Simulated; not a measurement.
Start of a relaxation of Mg7Te:

```cif
data_structure
_symmetry_space_group_name_H-M 'P6_3/mmc'
_symmetry_Int_Tables_number 194
_cell_length_a 5.9300
_cell_length_b 5.9300
_cell_length_c 9.6100
_cell_angle_alpha 90.000
_cell_angle_beta 90.000
_cell_angle_gamma 120.000
_cell_volume 292.66
loop_
_atom_site_label
_atom_site_type_symbol
_atom_site_symmetry_multiplicity
_atom_site_Wyckoff_symbol
_atom_site_fract_x
_atom_site_fract_y
_atom_site_fract_z
_atom_site_occupancy
Mg1 Mg 6 g 0.50000 0.50000 0.00000 1
Mg2 Mg 6 h 0.83335 0.66670 0.75000 1
Mg3 Mg 2 d 0.66667 0.33333 0.25000 1
Te1 Te 2 a 0.00000 0.00000 0.50000 1
```

Computed with DFT PBE, scalar-relativistic, plane waves, PAW. Cutoff 420 eV, Gaussian smearing, Γ-centred meshes. Cell and atoms relax first on a coarse mesh, the cell is then made exact in the group found at 0.06 to 0.08 Å, and last on a converged mesh; the steps can't lower the symmetry of their start. No spin polarisation.

A guess keeps its type if space group and coordination stay and the shape of the cell changes little (axis ratios within about 15 %, angles within 6°); the volume may change.

**Question.** Will the relaxed cell still be of the starting type?

**Answer.** It keeps its type. The symmetry stays P6_3/mmc (No. 194). The volume per atom grows by 28.9 %, from 18.3 to 23.6 Å³. The shortest distance goes from 2.95 Å (Mg–Te and Mg–Mg) to 3.12 Å (Mg–Mg). The ratio c/a of the conventional cell changes by a factor of 1.06. Counting neighbours within 15 % of an atom's shortest distance, the start has Mg 12, Te 12 and the end Mg 12, Te 12.

The last run used a 6×6×4 mesh (in the run's order of axes) for its 16-atom cell and Gaussian smearing of 0.10 eV. Spin–orbit coupling, which can matter for Te, is left out. A structure relaxed within its symmetry needn't be a true minimum. Another cell of the same search, in Fm-3m, lies 37 meV/atom lower, so this cell isn't the stable form at this level.

Time and hardware: 3 of the runs behind this (PBE cell relaxation; inputs of 8 to 16 atoms) needed 13 to 96 s of wall time each, on one thread of Intel Xeon 6975P-C (Granite Rapids). Launch command: `dft run input.yaml --threads 1 --pin off --max-ram 2560MiB --backend cpu --events-out ev --progress --plain --runs-dir out`. The hosts were shared, so the times are rough. The program was a development build.
